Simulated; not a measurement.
Computed with DFT PBE, scalar-relativistic, plane waves, PAW. All cells share a 420 eV cutoff and Γ-centred k meshes spaced about 0.3 Å⁻¹ or finer (0.25 for metals, 2π included). No spin polarisation.

Temperature and zero-point effects are left out.

Two relaxed structures of Be2CdS3:

A.

Space group I-4m2 (No. 119). a = 3.620 Å, b = 3.620 Å, c = 16.273 Å, α = 90.00°, β = 90.00°, γ = 90.00°
```tsv
atom	site	symmetry	x	y	z
Be	4e	2mm.	0.5000	0.5000	0.1776
Cd	2a	-4m2	0.0000	0.0000	0.0000
S	4f	2mm.	0.0000	0.5000	0.1076
S	2d	-4m2	0.5000	0.0000	0.2500
```

B.

Space group Cc (No. 9). a = 6.359 Å, b = 11.138 Å, c = 6.278 Å, α = 90.00°, β = 107.93°, γ = 90.00°
| atom | site | symmetry | x | y | z |
| --- | --- | --- | --- | --- | --- |
| Be | 4a | 1 | 0.5039 | 0.0842 | 0.4995 |
| Be | 4a | 1 | 0.4957 | 0.2409 | 0.9973 |
| Cd | 4a | 1 | 0.0047 | 0.0878 | 0.0102 |
| S | 4a | 1 | 0.8468 | 0.1092 | 0.5929 |
| S | 4a | 1 | 0.4203 | 0.0791 | 0.1400 |
| S | 4a | 1 | 0.3537 | 0.2249 | 0.6351 |

Task: Which form is favoured at zero pressure, and by what margin per atom?

Result: B is lower, by 22 meV/atom. A has Be and Cd ordered on zinc blende sites, space group I-4m2 (No. 119), 17.8 Å³/atom and a gap of 2.58 eV on its mesh; B has Be and Cd ordered on zinc blende sites, space group Cc (No. 9), 17.6 Å³/atom and a gap of 3.02 eV. In A, Be has 4 S at 2.14–2.16 Å; Cd is surrounded by 4 S at 2.52 Å; S on a site of symmetry 2mm has 2 Be at 2.14 Å and 2 Cd at 2.52 Å; 1 more site not described. In B, Be on its first site has 4 S at 2.09–2.16 Å; around Cd lie 4 S at 2.51–2.53 Å; S on its first site is surrounded by 2 Be at 2.09–2.10 Å and 2 Cd at 2.51–2.53 Å; 3 more sites not described. Both come from trial cells of a structure search, whose lowest cell (Cmc2_1, 17.5 Å³/atom) lies 27 meV/atom below the lower of the two.

Kohn–Sham gaps at this level usually fall short of measured ones. With atoms moved at random, B came back. A had no clear such test and can be a saddle point. Some structure types and database cells were kept out of the candidates from the start, so a known form may be missing.

Timing: 3 of the runs behind this (PBE cell relaxation; inputs of 6 to 12 atoms) took 81 to 99 s of wall time each, on one thread of Arm Neoverse V1. Launch command: `dft run input.yaml --threads 1 --pin off --max-ram 2560MiB --backend cpu --events-out ev --progress --plain --runs-dir out`. The hosts were shared, so the times are rough. The program was a development build.
